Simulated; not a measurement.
# RbCl: a single-point run

Aim: a sound single-point run of RbCl. The structure is shown as the input types it.

Method: density functional or hybrid calculation with the settings of its input, plane waves (as first typed).

7 further runs of the same task are left out: 7 that didn't finish.

## (1) The structure to begin with

The structure is cubic, space group Fm-3m (No. 225). The conventional cell has a = 6.612 Å, b = 6.612 Å, c = 6.612 Å, α = 90.00°, β = 90.00°, γ = 90.00°. Rb (site symmetry m-3m) is surrounded by 6 Cl at 3.31 Å. Cl (site symmetry m-3m) has 6 Rb at 3.31 Å as nearest neighbours.

Structure file:

```
Rb Cl
1.0
     0.00000    3.30581    3.30581
     3.30581    0.00000    3.30581
     3.30581    3.30581    0.00000
Rb Cl
1 1
Direct
  0.00000 0.00000 0.00000
  0.50000 0.50000 0.50000
```

## (2) Input and run

Contents of input.yaml:

```yaml
crystal:
  lattice:
    - [0.0, 3.3058127846, 3.3058127846]
    - [3.3058127846, 0.0, 3.3058127846]
    - [3.3058127846, 3.3058127846, 0.0]
  atoms:
    - { symbol: Rb, position: [0.0, 0.0, 0.0] }
    - { symbol: Cl, position: [0.5, 0.5, 0.5] }
kpoints:
  mp_grid: { grid: [4, 4, 4] }
hamiltonian:
  xc: pbe
scf:
  occupations: { method: fixed }
  n_extra_bands: 4
  max_iter: 92
output:
  forces: true
  stress: true
  eigenvalues: true
basis:
  ecutwfc: 80
```

Started as:

```sh
dft run input.yaml --threads 4 --pin off --max-ram 3686MiB --backend cpu --events-out ev --progress --plain --runs-dir out
```

Q: Will this input give a usable result? If not, why, and what should change?

The program finished normally, with warnings (cutoff below recommended). Its log warns: «basis.ecutwfc = 80 eV is below the records' recommended 420 eV ...»

The suspect setting: basis.ecutwfc is 80. With so few plane waves the basis is incomplete by a wide margin. The potentials' recommended cutoff is 420 eV.

To check: delete basis.ecutwfc (the default then holds).

Of two timed runs behind this (inputs of 2 atoms), the shorter took 0.46 s of wall time and the longer 1.1 s, on 4 threads (processor not recorded). Of these: PBE single point, 1.1 s. The program was a development build.
